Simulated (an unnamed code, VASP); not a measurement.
# Ga31As32H2 (V_Ga-H2) in two plane-wave programs

Wanted: the spread between two codes on one cell, functional and k mesh. The cell is taken from a series of runs on this material, whose earlier steps may have relaxed, scaled, displaced or heated it; both programs get it as it stands.

Method: plane waves, with VASP 6.6.1 beside it; PBE, in the unnamed code.

## Step 1: The starting structure

The cell holds 65 atoms: 31 Ga, 32 As and 2 H. Its edges and angles: a = 11.487 Å, b = 11.487 Å, c = 11.487 Å, α = 90.0°, β = 90.0°, γ = 90.0°. It derives from GaAs (GaAs (F-43m)). Nearest the centre at fractional (0.500, 0.500, 0.500): H64 at 1.24 Å, H65 at 1.24 Å, As53 at 2.31 Å, As56 at 2.32 Å, As35 at 2.75 Å, As46 at 2.76 Å, Ga22 at 3.99 Å, Ga24 at 3.99 Å. The cell carries charge −1.

Structure file:

```xyz
65
Lattice="11.4870 0.0000 0.0000 0.0000 0.0000 -11.4870 0.0000 11.4870 0.0000" Properties=species:S:1:pos:R:3 pbc="T T T"
Ga    0.0037   11.4853   -0.0083
Ga   11.4851    2.8764   -2.8860
Ga    2.8904    2.8698  -11.4837
Ga    2.8903   11.4741   -2.8798
Ga   11.4547    5.7419   -0.0082
Ga    0.0075    8.6173   -2.8763
Ga    2.8902    8.6139   -0.0197
Ga    2.8426    5.7766   -2.8144
Ga   11.4548   11.4857   -5.7517
Ga    0.0075    2.8665   -8.6273
Ga    2.8428    2.8048   -5.7867
Ga    2.8902    0.0098   -8.6239
Ga    0.0036    5.7419   -5.7518
Ga   11.4849    8.6075   -8.6174
Ga    2.8425    8.6794   -5.7170
Ga    2.8428    5.7071   -8.6891
Ga    5.7566   11.4853   -0.0081
Ga    5.8048    2.8236   -2.8331
Ga    8.6244    2.8759   -0.0096
Ga    8.6243   11.4869   -2.8859
Ga    5.7649    5.7420   -0.0081
Ga    5.8180    8.5662   -2.9273
Ga    8.6242    8.6079   -0.0069
Ga    8.5889    5.7988   -2.9463
Ga    5.7649   11.4855   -5.7516
Ga    5.8183    2.9177   -8.5757
Ga    8.5889    2.9367   -5.8087
Ga    8.6242   11.4840   -8.6176
Ga    5.8046    8.6602   -8.6698
Ga    8.5889    8.5473   -5.6948
Ga    8.5887    5.6850   -8.5571
As    1.4281    4.3011   -1.4161
As    1.4283    1.4068   -4.3109
As    4.3247    1.4212   -1.4310
As    4.1683    4.1453   -4.1549
As    1.4536   10.0523   -1.4414
As    1.4524    7.1799   -4.3138
As    4.3507    7.1934   -1.4475
As    4.3507   10.0461   -4.3002
As    1.4524    4.3040   -7.1897
As    1.4536    1.4315  -10.0622
As    4.3508    1.4378   -7.2033
As    4.3508    4.2904  -10.0558
As    1.4281   10.0775   -7.1925
As    1.4281    7.1827  -10.0871
As    4.1683    7.3385   -7.3481
As    4.3247   10.0625  -10.0723
As    7.2177    4.3272   -1.4528
As    7.2176    1.4434   -4.3369
As   10.0657    1.4368   -1.4467
As   10.0626    4.3090   -4.3187
As    7.2005   10.0476   -1.4462
As    7.0978    7.0698   -4.4238
As   10.0539    7.1798   -1.4560
As   10.0541   10.0378   -4.3138
As    7.0976    4.4144   -7.0793
As    7.2005    1.4364  -10.0572
As   10.0539    1.4463   -7.1896
As   10.0540    4.3041  -10.0474
As    7.2176   10.0406   -7.1664
As    7.2176    7.1568  -10.0504
As   10.0625    7.1748   -7.1847
As   10.0657   10.0470  -10.0568
H     5.0665    5.0086   -5.0173
H     5.0661    6.4757   -6.4849
```

## Step 2: unnamed code: single point, PBE

The unnamed code runs on its default PAW (the set named soft_2) files.

With cell and atoms fixed, the geometry can't cause a difference; cores, projectors, grids and the points listed under the comparison can.

Input file input.yaml:

```yaml
crystal:
  checkpoint: "../qm1_M2.relax_smeared.run"
  host: checkpoint
total_charge: -1
basis:
  ecutwfc: 420
  xc_grid: 2
hamiltonian:
  xc: pbe
kpoints:
  mp_grid: { grid: [2, 2, 2], shift: [0.5, 0.5, 0.5] }
magnetization:
  spin_polarized: true
  initial_magnetization: 2
  spin_locking: { lock_magnetization: hard }
scf:
  occupations: { method: fermi_dirac, width: 0.01 }
  max_iter: 80
output:
  forces: true
  eigenvalues: true
  charged_corrections:
    epsilon: 15.8
    static_epsilon: 18.01
    defect_position: [0.5, 0.5, 0.5]
  eigenstates: { localisation: true }
  populations: true
  efg: {}
  band_densities: [{ bands: [v1, v1] }, { bands: [c1, c1] }]
  write_density: true
  write_potential: true
  volumetric_format: npy
checkpoint:
  read: "../qm1_M2.relax_smeared.run"
  write: "../qm1_M2.point.run"
  compress: false
  write_wavefunctions: false
  write_every: 100000
```

Started as:

```bash
$ dft run input.yaml --threads 4 --pin off --max-ram 14131MiB --backend cpu --events-out ev --progress --plain --runs-dir out
```

Numbers of over 12 decimals in the logs are rounded to 6 here.

What it wrote:

```text
crystal.checkpoint: the structure is that of <dir>, a `relax` run, at its step 6: its result, under pbe at a charge of -1 e; 65 atoms read, 0 with a starting moment; crystal.structure_sha256 for this input is
Engine: dft, aarch64-unknown-linux-gnu
Pseudopotentials: kind: paw
Pseudopotential: Ga, paw, valence charge 13, recommended cutoff 420 eV (normal), Ga.paw
Pseudopotential: As, paw, valence charge 15, recommended cutoff 420 eV (normal), As.paw
Pseudopotential: H, paw, valence charge 1, recommended cutoff 420 eV (normal), H.paw
Functional definition: PBE
  parameter kappa = 0.804
  parameter beta = 0.066725
  exchange = pbe_x(kappa = kappa, mu = beta*pi^2/3)
  correlation = pbe_c(beta = beta)
Crystal: 65 atoms, lattice volume = 1515.719 Å³
Basis set: ecut = 420 eV, 29423 PW (Γ), exchange–correlation on 160×160×160 points (8 copies of the dense FFT grid, shifted against one another)
Bands: 533, of which v1, the nominal top of the filled ones, is band 443 counted from 1 (442 counted from 0)
Symmetry: 1 space group operations
Space group: P1 (ITA 1), of the structure as read, at distance tolerance 1.1e-4 Å
Magnetic group: BNS 1.1 (UNI 1), of the structure as read, at distance tolerance 1.1e-4 Å
k-points: 4 of 8 (time reversal used)
Non-local potential: Ga, projectors of the file, l = 0: 2, l = 1: 2, l = 2: 3, l = 3: 1
Non-local potential: As, projectors of the file, l = 0: 2, l = 1: 2, l = 2: 3, l = 3: 1
Non-local potential: H, projectors of the file, l = 0: 2, l = 1: 1
PAW form: soft (Blöchl's): semilocal exchange-correlation on the pseudo side does not see the compensation charge
PAW one-centre angular grid: Ga, 590 points (default); XC on 64 Gauss nodes
PAW one-centre angular grid: As, 590 points (default); XC on 64 Gauss nodes
PAW one-centre angular grid: H, 110 points (default); XC on 64 Gauss nodes
Initial density: read from a saved state, or passed on in memory by an earlier SCF of this step, an earlier step, the calling program or the single point that the run made first
Starting moments: Σ|m| = 2 μB on 65 of 65 sites; this step starts from the density that it was given
Initial wavefunctions: pseudopotential atomic-orbital guess — the wavefunctions supplied were not used: wavefunction packing (Γ-real/complex/spinor) differs
Functional: x = pbe(κ = 0.804, μ = 0.219515), c = pbe(β = 0.066725)
iter 1 solved again at ethr=2.07e-5 eV; its pass at ethr=3.10e-3 eV (dr2=1.83e-1 eV) is discarded
SCF iter   1: F=—  HF=-272713.479484 eV  |F-HF|=—  |Δ(HF+E_count)|=         —  Δρ=1.44e-3 (↑1.44e-3 ↓1.43e-3)  dr2=1.85e-1  dr2_m=2.35e-3  M=2.000 μB ∫|m|=2.081 μB  β_m=0.30  ethr=2.07e-5  ⟨swp⟩=4.0  Hψ=20314  notcnv=0
preconditioner: auto → Resta (q_TF=auto, 2.495 Å⁻¹)  ε∞=3.5  [insulator: Δε(μ)=0.102 eV  Ē_g=14.224 eV  σ=0.010 eV  W_gap=0.99  n_scr=388 (ndim 8)  ℏωp=22.7 eV  f_vac=0.100  D(μ)=0.62/eV (n_scr^D=0)  ε∞_Penn≈3.5]
spin=Collinear: Resta preconditioning applied to the charge; magnetization (m = ρ↑ − ρ↓) channel mixes plain (no charge-response kernel on spin).
SCF iter   2: F=—  HF=-272713.454785 eV  |F-HF|=—  |Δ(HF+E_count)|=   2.47e-2  Δρ=1.02e-3 (↑1.01e-3 ↓1.02e-3)  dr2=8.70e-2  dr2_m=1.32e-3  M=2.000 μB ∫|m|=2.079 μB  β_m=0.60  ethr=2.07e-5  ⟨swp⟩=2.2  Hψ=4986  notcnv=0
SCF iter   3: F=—  HF=-272713.442387 eV  |F-HF|=—  |Δ(HF+E_count)|=   1.24e-2  Δρ=2.42e-4 (↑2.37e-4 ↓2.42e-4)  dr2=6.12e-3  dr2_m=6.87e-5  M=2.000 μB ∫|m|=2.074 μB  β_m=0.60  ethr=9.82e-6  ⟨swp⟩=4.2  Hψ=6430  notcnv=0
SCF iter   4: F=—  HF=-272713.443144 eV  |F-HF|=—  |Δ(HF+E_count)|=   7.57e-4  Δρ=1.12e-4 (↑1.12e-4 ↓1.12e-4)  dr2=1.29e-3  dr2_m=5.03e-6  M=2.000 μB ∫|m|=2.073 μB  β_m=0.77  ethr=6.90e-7  ⟨swp⟩=2.0  Hψ=7568  notcnv=0
SCF iter   5: F=—  HF=-272713.444151 eV  |F-HF|=—  |Δ(HF+E_count)|=   1.01e-3  Δρ=4.87e-5 (↑4.34e-5 ↓4.87e-5)  dr2=2.76e-4  dr2_m=7.95e-7  M=2.000 μB ∫|m|=2.073 μB  β_m=0.66  ethr=1.46e-7  ⟨swp⟩=2.0  Hψ=7712  notcnv=0
SCF iter   6: F=—  HF=-272713.444158 eV  |F-HF|=—  |Δ(HF+E_count)|=   6.50e-6  Δρ=2.07e-5 (↑1.75e-5 ↓2.07e-5)  dr2=1.79e-5  dr2_m=3.87e-7  M=2.000 μB ∫|m|=2.073 μB  β_m=0.83  ethr=3.11e-8  ⟨swp⟩=2.0  Hψ=7728  notcnv=0
SCF iter   7: F=—  HF=-272713.444020 eV  |F-HF|=—  |Δ(HF+E_count)|=   1.38e-4  Δρ=6.43e-6 (↑6.25e-6 ↓6.43e-6)  dr2=4.26e-6  dr2_m=3.10e-8  M=2.000 μB ∫|m|=2.073 μB  β_m=0.72  ethr=2.02e-9  ⟨swp⟩=2.0  Hψ=6608  notcnv=0
SCF iter   8: F=—  HF=-272713.444021 eV  |F-HF|=—  |Δ(HF+E_count)|=   1.21e-6  Δρ=2.29e-6 (↑2.23e-6 ↓2.29e-6)  dr2=3.53e-7  dr2_m=6.09e-9  M=2.000 μB ∫|m|=2.073 μB  β_m=0.67  ethr=4.81e-10  ⟨swp⟩=2.0  Hψ=6608  notcnv=0
SCF iter   9: F=-272713.444021 eV  HF=-272713.444021 eV  |F-HF|=8.13e-8  |Δ(HF+E_count)|=   4.37e-7  Δρ=7.47e-7 (↑7.32e-7 ↓7.47e-7)  dr2=2.56e-8  dr2_m=7.55e-10  M=2.000 μB ∫|m|=2.073 μB  ethr=1.13e-11  ⟨swp⟩=7.0  Hψ=21949  notcnv=0
SCF 1 converged in 9 iterations: F = -272713.444021 eV  dr2 = 2.56e-8
[...]
k-point 3 ↓: bands = [... 439 lower, 6.7620, 7.0083, 7.1809, 7.4546, 8.4473, 8.8248, 9.1580, 9.1849, ... 86 higher]
--- Löwdin populations: 65 sites ---
  site symbol       q [e]    m [muB]
     0     Ga     12.9675     0.0301
     1     Ga     12.9651     0.0220
     2     Ga     12.9653     0.0252
     3     Ga     12.9653     0.0252
     4     As     15.0279     0.0265
     5     As     15.0280     0.0265
     6     As     15.0270     0.0213
     7     As     14.9360     0.0218
     8     Ga     12.9643     0.0149
     9     Ga     12.9640     0.0236
    10     Ga     12.9653     0.0252
    11     Ga     12.9673     0.0245
    12     As     15.0209     0.0333
    13     As     15.0236     0.0233
    14     As     15.0225     0.0245
    15     As     15.0225     0.0245
    16     Ga     12.9643     0.0149
    17     Ga     12.9640     0.0236
    18     Ga     12.9673     0.0245
    19     Ga     12.9653     0.0252
    20     As     15.0236     0.0233
    21     As     15.0209     0.0333
    22     As     15.0225     0.0245
    23     As     15.0225     0.0245
[...]
57     Ga     12.9682     0.0177
    58     Ga     12.9682     0.0177
    59     As     15.0249     0.0207
    60     As     15.0249     0.0207
    61     As     15.0260     0.0214
    62     As     15.0206     0.0355
    63      H      0.9714     0.0011
    64      H      0.9714     0.0011
  spilling = 0.001529 (of n_electrons = 886.000000)
--- Band densities, each state counted as filled ---
  window                                       electrons  max residual (eV)  cut levels
  bands: [v1, v1]                    1.000000 + 1.000000             1.5e-4           0
  bands: [c1, c1]                    1.000000 + 1.000000             1.8e-4           0
```

The job ended after 8.9 min (4 threads of Arm Neoverse V2, shared host; peak memory 9 GiB).

In the SCF lines HF is the Harris–Foulkes energy and dr2 the Hartree energy of the density residual, in eV; the loop may stop once dr2 is under the threshold and the program's other checks hold. Hψ counts applications of the Hamiltonian.

## Step 3: VASP: single point, PBE

The same cell, functional, mesh and smearing now go to VASP, with its own data sets.

Lines of VASP's logs that name or quote its potential files are left out.

Input file INCAR:

```
SYSTEM = Ga31As32H2
PREC = Accurate
ENCUT = 400
EDIFF = 1E-06
NELM = 200
ISMEAR = -1
SIGMA = 0.01
LREAL = Auto
ALGO = Normal
GGA = PE
NELECT = 566
NBANDS = 328
ISPIN = 2
MAGMOM = 0.01 0.01 0.01 0.01 0.01 0.01 0.01 0.01 0.01 0.01 0.01 0.01 0.01 0.01 0.01 0.01 0.01 0.01 0.01 0.01 0.01 0.02 0.01 0.01 0.01 0.02 0.01 0.01 0.01 0.01 0.01 0.01 0.01 0.01 0 0.02 0.01 0.01 0.01 0.01 0.02 0.01 0.01 0.01 0.01 0 0.01 0.01 0.01 0.02 0.01 0.03 0.08 0.02 0.02 0.08 0.03 0.02 0.02 0.01 0.01 0.01 0.02 0 0
LORBIT = 11
LWAVE = .FALSE.
LCHARG = .FALSE.
ISIF = 2
ISYM = 0
NUPDOWN = 2
LASPH = .TRUE.
GGA_COMPAT = .FALSE.
```

Input file POSCAR:

```
Ga31As32H2
1.0
   11.4869895839      0.0000000000      0.0000000000
    0.0000000000      0.0000000000    -11.4869895839
    0.0000000000     11.4869895839      0.0000000000
Ga As H
31 32 2
Direct
    0.0003192008      0.0007223564      0.9998523316
    0.9998320825      0.2512406280      0.2504067898
    0.2516250187      0.9997155474      0.2498314959
    0.2516154343      0.2506995175      0.9988755444
    0.9971878392      0.0007173642      0.4998586402
    0.0006491861      0.2503924942      0.7501830199
    0.2516056829      0.0017114604      0.7498830476
    0.2474610481      0.2450081213      0.5028798543
    0.9971962586      0.5007174905      0.9998887181
    0.0006538272      0.7510499163      0.2495396005
    0.2474788596      0.5037623347      0.2441707753
    0.2516087206      0.7507494927      0.0008560382
    0.0003140225      0.5007206504      0.4998614164
    0.9998170897      0.7501882772      0.7493222297
    0.2474508947      0.4976901908      0.7555877966
    0.2474799433      0.7564314631      0.4968333100
    0.5011448633      0.0007028368      0.9998568353
    0.5053327004      0.2466395349      0.2458084916
    0.7507990097      0.0008360883      0.2503603397
    0.7507897998      0.2512342917      0.9999919608
    0.5018659841      0.0007050041      0.4998717766
    0.5064864092      0.2548352244      0.7457337281
    0.7507815132      0.0006024070      0.7493617928
    0.7477034841      0.2564884551      0.5048152832
    0.5018647462      0.5007070901      0.9998733177
    0.5065111883      0.7465609760      0.2539968973
    0.7477104753      0.5056777110      0.2556564021
    0.7507819958      0.7502068027      0.9997399444
    0.5053189590      0.7547529559      0.7539163516
    0.7477084957      0.4957592191      0.7440869495
    0.7476911066      0.7449371892      0.4949091330
    0.1243261033      0.1232824740      0.3744347858
    0.1243413230      0.3752887315      0.1224701915
    0.3764891018      0.1245736611      0.1237247100
    0.3628719318      0.3617084258      0.3608705970
    0.1265440463      0.1254782796      0.8751035458
    0.1264355782      0.3755349031      0.6250427059
    0.3787499543      0.1260146722      0.6262242633
    0.3787512584      0.3743523996      0.8745660322
    0.1264380732      0.6259018652      0.3746884734
    0.1265414785      0.8759612147      0.1246216263
    0.3787601360      0.6270813575      0.1251639995
    0.3787625178      0.8754098164      0.3734993971
    0.1243195063      0.6261414734      0.8772950583
    0.1243250491      0.8781354507      0.6252878907
    0.3628706526      0.6396888524      0.6388540946
    0.3764873027      0.8768433868      0.8759893915
    0.6283375124      0.1264751106      0.3767004289
    0.6283301905      0.3775483601      0.1256508904
    0.8762724791      0.1259412248      0.1250809818
    0.8759981000      0.3759675938      0.3751197182
    0.6268400937      0.1259005738      0.8746907915
    0.6179026497      0.3851145069      0.6154603837
    0.8752449678      0.1267483098      0.6250403663
    0.8752601060      0.3755417546      0.8738380575
    0.6178844506      0.6162856202      0.3842951362
    0.6268417336      0.8755292562      0.1250437224
    0.8752439881      0.6258931266      0.1259068130
    0.8752474783      0.8746735580      0.3746893818
    0.6283317533      0.6238682648      0.8740884091
    0.6283259188      0.8749355893      0.6230324652
    0.8759933520      0.6254641115      0.6246046067
    0.8762670685      0.8754926080      0.8746412169
    0.4410647422      0.4367843814      0.4360228626
    0.4410257312      0.5645421460      0.5637412026
```

Input file KPOINTS:

```
Points of the shifted mesh
8
Reciprocal
 0.2500000000  0.2500000000  0.2500000000 1
 0.2500000000  0.2500000000  0.7500000000 1
 0.2500000000  0.7500000000  0.2500000000 1
 0.2500000000  0.7500000000  0.7500000000 1
 0.7500000000  0.2500000000  0.2500000000 1
 0.7500000000  0.2500000000  0.7500000000 1
 0.7500000000  0.7500000000  0.2500000000 1
 0.7500000000  0.7500000000  0.7500000000 1
```

PAW data sets: Ga_d, As and H (PBE family, release 64).

Started as:

```bash
$ export OMP_NUM_THREADS=3
$ mpirun -np 1 vasp_std
```

What it wrote:

```text
[banner, memory and clock lines left out]
running    1 mpi-ranks, on    1 nodes
[...]
Offloading initialized ...    1 GPUs detected
[...]
LDA part: xc-table for (Slater+PW92), standard interpolation
 POSCAR, INCAR and KPOINTS ok, starting setup
[...]
entering main loop
       N       E                     dE             d eps       ncg     rms          rms(c)
DAV:   1     0.647929299475E+04    0.64793E+04   -0.19430E+05 10600   0.205E+03
DAV:   2     0.112999626246E+04   -0.53493E+04   -0.52361E+04 11376   0.589E+02
DAV:   3    -0.105989313816E+03   -0.12360E+04   -0.11489E+04 12464   0.204E+02
DAV:   4    -0.258267692912E+03   -0.15228E+03   -0.14893E+03 12944   0.654E+01
DAV:   5    -0.266470965186E+03   -0.82033E+01   -0.81144E+01 13768   0.167E+01BRMIX: very serious problems
 the old and the new charge density differ
 old charge density:   565.00000 new  566.00004
    0.171E+01
DAV:   6    -0.262368753832E+03    0.41022E+01   -0.10316E+01 14224   0.122E+01    0.957E+00
DAV:   7    -0.261836533426E+03    0.53222E+00   -0.62517E+00 12344   0.506E+00    0.226E+00
DAV:   8    -0.261836635943E+03   -0.10252E-03   -0.92933E-01 11840   0.647E+00    0.111E+00
DAV:   9    -0.261871059580E+03   -0.34424E-01   -0.27722E-01 12256   0.168E+00    0.478E-01
[...]
DAV:  17    -0.261878756666E+03   -0.30136E-05   -0.22330E-05  9944   0.244E-02    0.258E-03
DAV:  18    -0.261878757724E+03   -0.10574E-05   -0.93208E-06  8824   0.146E-02    0.141E-03
DAV:  19    -0.261878758037E+03   -0.31326E-06   -0.34313E-06  7624   0.844E-03
   1 F= -.26187876E+03 E0= -.26187857E+03  d E =-.369726E-03  mag=     2.0000
```

Hardware: 1 × NVIDIA H100 80GB HBM3 (shared with other runs) with 1 MPI rank × 3 threads of AMD EPYC 7R13 (Zen 3), shared host.

From OUTCAR (step 3):

```text
  FREE ENERGIE OF THE ION-ELECTRON SYSTEM (eV)
  ---------------------------------------------------
  free  energy   TOTEN  =      -261.8787580371 eV

  energy  without entropy=     -261.8783883114  energy(sigma->0) =     -261.87857317

 magnetization (x)
# of ion       s       p       d       tot
------------------------------------------
    1        0.012   0.005   0.002   0.019
    2        0.009   0.004   0.001   0.014
    3        0.010   0.005   0.001   0.016
    4        0.010   0.005   0.001   0.016
    5        0.005   0.004   0.002   0.011
    6        0.010   0.004   0.001   0.015
    7        0.010   0.005   0.001   0.016
    8        0.009   0.005   0.001   0.015
    9        0.005   0.004   0.002   0.011
   10        0.010   0.004   0.001   0.015
   11        0.009   0.005   0.001   0.015
   12        0.010   0.005   0.001   0.016
   13        0.011   0.005   0.001   0.016
[...]
--------------------------------------------------
tot          0.430   0.654   0.073   1.156

[... 1 further part left out ...]
```

The run ends at a pressure of 1.32 GPa, with forces up to 0.32 eV/Å.

## Step 4: Differences

Known differences besides the potentials themselves: VASP starts from the moments at which the unnamed code ended; the cutoff is 420 eV in the unnamed code and 400 eV in VASP (PREC = Accurate, projectors in real space); site moments are counted in spheres of each program's own size. Total energies have different zeros and are not compared.

Compared:

```csv
quantity,unnamed code,VASP,difference
"total moment, fixed by the input (μB)",2.00,2.00,0.00
moment on As56 (μB),0.08,0.09,0.00
moment on As53 (μB),0.08,0.09,0.00
```

Forces on 7 of the 65 atoms, those with the largest forces and the largest differences (eV/Å; atoms numbered as in POSCAR):

```csv
atom,"unnamed code x, y, z","VASP x, y, z"
As35,"-0.038, -0.017, 0.016","-0.087, -0.057, 0.057"
As46,"-0.040, 0.017, -0.017","-0.087, 0.058, -0.058"
As51,"-0.064, 0.009, -0.009","-0.067, 0.012, -0.008"
As53,"-0.070, -0.099, -0.100","-0.084, -0.110, -0.112"
As56,"-0.070, 0.099, 0.100","-0.083, 0.102, 0.106"
H64,"0.138, 0.127, -0.127","0.196, 0.180, -0.182"
H65,"0.138, -0.127, 0.127","0.196, -0.181, 0.179"
```

The forces differ by 13 meV/Å r.m.s., which is 28.1 % of the r.m.s. force of 0.045 eV/Å (both taken over all components). The cell carries a charge of -1 e against a uniform background, so its pressure also hangs on how the neutralising background is counted, and in a defect's cell a gap may be the spacing between its levels.

## Step 5: Summary of results

```json
{"r.m.s. force difference (single point, PBE)": "13 meV/Å"}
```

The r.m.s. force difference is 13 meV/Å (single point, PBE), beyond the 12 meV/Å picked in this series as the mark of a large difference. The data sets hold unlike numbers of valence electrons (886 in the unnamed code and 566 in VASP), so part of the differences may come from the potentials. What causes the difference of the single point, PBE pair stays open here. How closely two codes agree says nothing of how well the functional describes the real material.

[Lines on the potential files, build, host, timing and source positions are cut from VASP's logs without a mark.]

[Logs are printed without paths, hosts, clocks, repeated set-up lines and the standing remarks that a program may print on its own settings, such as how far it seeks lower states.]

[Hosts, paths, dates, database ids (printed as entryN), source tags and the programs' standing remarks are cut or masked in the printed files.]

[VASP runs that did not converge can be left out without a line of their own.]
